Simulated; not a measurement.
# TiSe (Pm-3m): notebook, part 2 of 2

Earlier steps stand in the parts before.

### Step 5. Single point, PBE

Contents of input.yaml:

```yaml
crystal:
  lattice:
    - [3.20359, 0.0, 0.0]
    - [0.0, 3.20359, 0.0]
    - [0.0, 0.0, 3.20359]
  atoms:
    - { symbol: Ti, position: [0.0, 0.0, 0.0] }
    - { symbol: Se, position: [0.5, 0.5, 0.5] }
hamiltonian:
  xc: pbe
  pseudopotentials: { kind: paw }
kpoints:
  mp_grid: { grid: [8, 8, 8] }
scf:
  occupations: { method: gaussian, width: 0.03 }
output:
  forces: true
  stress: true
  eigenvalues: true
  write_density: true
  write_potential: true
  elf: true
  volumetric_format: npy
```

Potentials or basis: built-in PAW.

The run is started by

```bash
$ dft run input.yaml --threads 2 --pin off --max-ram 5632MiB --backend cpu --events-out ev --progress --plain --runs-dir out
```

What it wrote:

```text
Warning: RAYON_NUM_THREADS=2 ignored (pool sized by the plan → 2); use --threads N
Engine: dft, x86_64-unknown-linux-gnu
Pseudopotentials: kind: paw
Pseudopotential: Ti, paw, valence charge 12, recommended cutoff 420 eV (normal), Ti.paw
Pseudopotential: Se, paw, valence charge 16, recommended cutoff 420 eV (normal), Se.paw
Functional definition: PBE
  parameter kappa = 0.804
  parameter beta = 0.06672455060314922
  exchange = pbe_x(kappa = kappa, mu = beta*pi^2/3)
  correlation = pbe_c(beta = beta)
Crystal: 2 atoms, lattice volume = 32.878 Å³
Basis set: ecut = 420 eV, 619 PW (Γ), exchange–correlation on 48×48×48 points (8 copies of the dense FFT grid, shifted against one another)
Bands: 18, of which v1, the nominal top of the filled ones, is band 14 counted from 1 (13 counted from 0)
Symmetry: 48 space group operations
Space group: Pm-3m (ITA 221), of the structure as read, at distance tolerance 3.2e-5 Å
k-points: 35 of 512
Non-local potential: Ti, projectors of the file, l = 0: 3, l = 1: 2, l = 2: 3, l = 3: 1
Non-local potential: Se, projectors of the file, l = 0: 2, l = 1: 2, l = 2: 3, l = 3: 1
PAW form: soft (Blöchl's): semilocal exchange-correlation on the pseudo side does not see the compensation charge
PAW one-centre angular grid: Ti, 590 points (default); XC on 64 Gauss nodes
PAW one-centre angular grid: Se, 590 points (default); XC on 64 Gauss nodes
Initial density: superposition of atomic densities (neutral atoms: chi_scale 0, normalization atom), corrected by the library's trained network
Initial wavefunctions: pseudopotential atomic-orbital guess
Functional: x = pbe(κ = 0.804, μ = 0.2195149727645171), c = pbe(β = 0.06672455060314922)
SCF iter   1: F=—  HF=-7970.451093 eV  |F-HF|=—  |Δ(HF+E_count)|=         —  Δρ=6.22e-3  dr2=1.34e-2  ethr=1.77e-3  ⟨swp⟩=5.5  Hψ=2597  notcnv=0
preconditioner: auto → none  [insulator: Δε(μ)=0.105 eV  Ē_g=7.398 eV  σ=0.030 eV  W_gap=0.59  n_scr=6 (ndim 8)  ℏωp=20.5 eV  f_vac=0.000  D(μ)=1.58/eV (n_scr^D=18)  ε∞_Penn≈8.7]
SCF iter   2: F=—  HF=-7970.449283 eV  |F-HF|=—  |Δ(HF+E_count)|=   1.81e-3  Δρ=2.51e-3  dr2=1.58e-3  ethr=4.77e-5  ⟨swp⟩=2.0  Hψ=1047  notcnv=0  defer=3
SCF iter   3: F=—  HF=-7970.449329 eV  |F-HF|=—  |Δ(HF+E_count)|=   4.56e-5  Δρ=4.49e-4  dr2=3.03e-5  ethr=5.65e-6  ⟨swp⟩=2.0  Hψ=697  notcnv=0  defer=3
SCF iter   4: F=—  HF=-7970.449346 eV  |F-HF|=—  |Δ(HF+E_count)|=   1.69e-5  Δρ=6.07e-5  dr2=7.50e-7  ethr=1.08e-7  ⟨swp⟩=2.1  Hψ=797  notcnv=0  defer=3
iter 5 did not close the SCF: its close was put off for the readings that it lacked (scf_convergence_deferred on its scf_iter line)
SCF iter   5: F=-7970.449346 eV  HF=-7970.449346 eV  |F-HF|=6.97e-8  |Δ(HF+E_count)|=   1.76e-7  Δρ=1.25e-5  dr2=4.81e-8  ethr=2.68e-9  ⟨swp⟩=2.1  Hψ=1073  notcnv=0  defer=3
SCF iter   6: F=-7970.449346 eV  HF=-7970.449346 eV  |F-HF|=9.09e-10  |Δ(HF+E_count)|=   2.48e-8  Δρ=2.88e-6  dr2=2.27e-9  ethr=1.72e-10  ⟨swp⟩=4.8  Hψ=3490  notcnv=0
SCF 1 converged in 6 iterations: F = -7970.449346 eV  dr2 = 2.27e-9
SCF converged after 6 iterations
Free energy (F): -7970.449346 eV
Harris-Foulkes:  -7970.449346 eV  (|F-HF|=9.09e-10)
Internal energy: -7970.448696 eV  (E = F + TS)
E sigma→0 (E₀):  -7970.449021 eV
Entropy (-TS):   -0.000650 eV (-0.325 meV/atom)
Fermi energy:    15.300022 eV
--- Per-component energies (eV) ---
  E_band       = -430.290591
  E_kinetic    = 393.947837
  E_local      = -2682.421548  (includes V_loc(G=0)·N_el)
  E_nonlocal   = -586.098757
  E_hartree    = 1309.965117
  E_xc         = -203.471716
  E_vxc        = -222.672935  (∫ρ·V_xc dr)
  E_paw        = -2959.646611  (= ΣΔE_a)
  E_vpaw       = 47.025549  (= ΣTr[D̂ρ^β])
  E_aug_tail   = -0.000464  (compensation charges beyond the density's cutoff)
  E_ewald      = -3242.722554
  E_smearing   = -0.000650  (= −TS)
  E_closure    = -0.000000  (closes the sum)
  Σ components = -7970.449346   (vs F -7970.449346, Δ=0.00e0)
--- Forces (eV/Å), atoms counted from 1 ---
  atom   1  Ti     0.00000000    -0.00000000    -0.00000000
  atom   2  Se    -0.00000000     0.00000000     0.00000000
  max |Σ_I F_I| component: 2.55e-31 eV/Å
--- Stress (GPa, compression-positive) ---
        0.006425       0.000000       0.000000
        0.000000       0.006425       0.000000
       -0.000000       0.000000       0.006425
  P = ⅓ Tr σ = 0.0064 GPa (0.064 kbar)
--- Band table (eV; the first three rows and the last of 35) ---
  k-point 0: bands = ["-42.0733", "-33.2443", "-33.2443", "-33.2423", "-33.2423", "-33.2423", "-18.2826", "-18.2826", "-18.2826", "-0.5999", "13.4947", "13.4947", "13.6323", "13.6323", "13.6323", "16.6280", "16.6280", "16.6280"]
  k-point 1: bands = ["-42.0714", "-33.2443", "-33.2435", "-33.2425", "-33.2425", "-33.2423", "-18.3070", "-18.2802", "-18.2802", "-0.4330", "11.7294", "13.4763", "13.4763", "13.5989", "14.6298", "16.6545", "16.9100", "16.9100"]
  k-point 2: bands = ["-42.0666", "-33.2443", "-33.2431", "-33.2431", "-33.2422", "-33.2414", "-18.3653", "-18.2745", "-18.2745", "0.0191", "9.6482", "13.1569", "13.1569", "13.8723", "15.6133", "16.7197", "17.6105", "17.6105"]
  k-point 34: bands = ["-42.0342", "-33.2456", "-33.2456", "-33.2456", "-33.2352", "-33.2352", "-18.3945", "-18.3945", "-18.3945", "2.9430", "9.0681", "9.0681", "9.0681", "17.5501", "17.5501", "17.7145", "17.7145", "17.7145"]
```

rho_z.tsv:

```text
# z_ang	rho[e/angstrom^3]
# format = dft-planar-average/11
# lattice	3.203590000	0.000000000	0.000000000
# lattice	0.000000000	3.203590000	0.000000000
# lattice	0.000000000	0.000000000	3.203590000
# sites	2
# site	22	0.000000000	0.000000000	0.000000000
# site	34	1.601795000	1.601795000	1.601795000
0.000000	1.147482e0
0.133483	1.087713e0
0.266966	9.265066e-1
0.400449	7.144791e-1
0.533932	5.209276e-1
0.667415	3.975919e-1
[... 16 lines left out ...]
2.936624	9.265066e-1
3.070107	1.087713e0
```

v_z.tsv:

```text
# z_ang	v_es[eV]	v_tot[eV]
# format = dft-planar-average/11
# xc	pbe
# density_cutoff_ev	1680
# datasets	Ti=:simpson_from_first_knot:soft	Se=:simpson_from_first_knot:soft
# lattice	3.203590000	0.000000000	0.000000000
# lattice	0.000000000	3.203590000	0.000000000
# lattice	0.000000000	0.000000000	3.203590000
# sites	2
# site	22	0.000000000	0.000000000	0.000000000
# site	34	1.601795000	1.601795000	1.601795000
0.000000	5.907492e0	-5.911308e0
0.133483	6.051797e0	-5.667199e0
0.266966	6.498164e0	-5.026339e0
0.400449	7.241196e0	-4.072430e0
0.533932	8.181898e0	-2.908609e0
0.667415	8.951304e0	-1.977828e0
[... 16 lines left out ...]
2.936624	6.498164e0	-5.026339e0
3.070107	6.051797e0	-5.667199e0
```

It took 1.1 s on 2 threads of Intel Xeon at 2.70GHz, shared host; peak memory 0.34 GiB.

Results:

* Free energy: -7970.4493 eV
* Pressure: 0.0 GPa
* Band gap on the k mesh: none (metal or under the smearing width)

Levels at points of the mesh, in eV from the Fermi level:
| k point | band 12 | band 13 | band 14 | band 15 | band 16 | band 17 |
| --- | --- | --- | --- | --- | --- | --- |
| (0.00, 0.00, 0.00) | -1.81 | -1.67 | -1.67 | -1.67 | 1.33 | 1.33 |
| (0.00, 0.00, -0.50) | -2.51 | -2.51 | -0.97 | 1.51 | 2.03 | 3.58 |
| (0.00, -0.50, -0.50) | -5.97 | -1.85 | -0.04 | 0.27 | 0.27 | 0.96 |
| (-0.50, -0.50, -0.50) | -6.23 | -6.23 | 2.25 | 2.25 | 2.41 | 2.41 |

### Step 6. The runs side by side

| task | level | cell | smearing | gap on the mesh (eV) | pressure (GPa) | relaxed volume (Å³/atom) |
| --- | --- | --- | --- | --- | --- | --- |
| relaxation of cell and atoms | BLYP+D3(BJ) | relaxed | fermi-dirac 0.05 eV | none | 0.0 | 15.57 |
| relaxation of cell and atoms | BLYP+D4 | relaxed | fermi-dirac 0.05 eV | none | 0.0 | 16.46 |
| single point | PBE | as given | gaussian 0.029 eV | none | 0.0 | - |
| single point | PBE | as given | gaussian 0.03 eV | none | 0.0 | - |

Alike in all rows: potentials or basis built-in PAW; no spin polarisation; k mesh 8 × 8 × 8; cutoff (eV) 420.

Caveats: the plane-wave basis is chosen anew once the cell has moved, so the energies of steps on either side of that aren't comparable (some runs); pairwise dispersion overbinds metals, which lowers pressure and volume (some runs); the PAW data sets come from PBE, with cores solved anew for the run's functional, which leaves a small shift of forces and pressure (some runs).

Total energies depend on the potentials used, so only differences within one code and one set of settings carry meaning.
